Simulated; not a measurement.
Method: DFT PBE, scalar-relativistic, plane waves, PAW. Settings: cutoff 420 eV, Γ-centred meshes spaced at most about 0.3 Å⁻¹, and about 0.25 Å⁻¹ or finer for metals (2π included), Gaussian smearing. No spin polarisation in the final relaxations.

These are static total energies at zero pressure. All come from trial cells, and lower structures may exist.

Task: These unrelaxed guesses for Zn3CdTe4 are each relaxed within their symmetry. Order them by the energy at which they end, lowest first.
A.

```xyz
8
Lattice="4.1778 -5.9083 0.0000 4.1778 5.9083 0.0000 0.0000 0.0000 4.1778" Properties=species:S:1:pos:R:3 pbc="T T T"
Zn    2.0889    2.9541    0.0000
Zn    4.1778    0.0000    2.0889
Zn    2.0889   -2.9541    0.0000
Cd    0.0000    0.0000    2.0889
Te    6.2667    0.0000    0.0000
Te    4.1778   -2.9541    2.0889
Te    4.1778    2.9541    2.0889
Te    2.0889    0.0000    0.0000
```

B.

```xyz
8
Lattice="4.1778 0.0000 0.0000 0.0000 4.1778 0.0000 0.0000 0.0000 11.8165" Properties=species:S:1:pos:R:3 pbc="T T T"
Zn    2.0889    2.0889    2.9541
Zn    0.0000    0.0000    5.9083
Zn    2.0889    2.0889    8.8624
Cd    0.0000    0.0000    0.0000
Te    2.0889    0.0000    4.4312
Te    0.0000    2.0889    7.3853
Te    2.0889    0.0000   10.3395
Te    0.0000    2.0889    1.4771
```

Result: B (ends in P-4m2, 0 meV/atom), A (ends in Cmmm, 271 meV/atom).

These runs have no spin–orbit coupling, which can matter for Te. Cells relaxed within their symmetry can be saddle points. Some types were kept out of the candidates beforehand, so the set may lack a known form.

Cost: of two of the runs behind this (PBE cell relaxation; inputs of 8 atoms), the shorter took 2.9 min of wall time and the longer 8.2 min, on one thread of Intel Xeon Platinum 8259CL (Skylake/Cascade Lake). Launch command: `dft run input.yaml --threads 1 --pin off --max-ram 2560MiB --backend cpu --events-out ev --progress --plain --runs-dir out`. The hosts were shared with other jobs. The program was a development build.
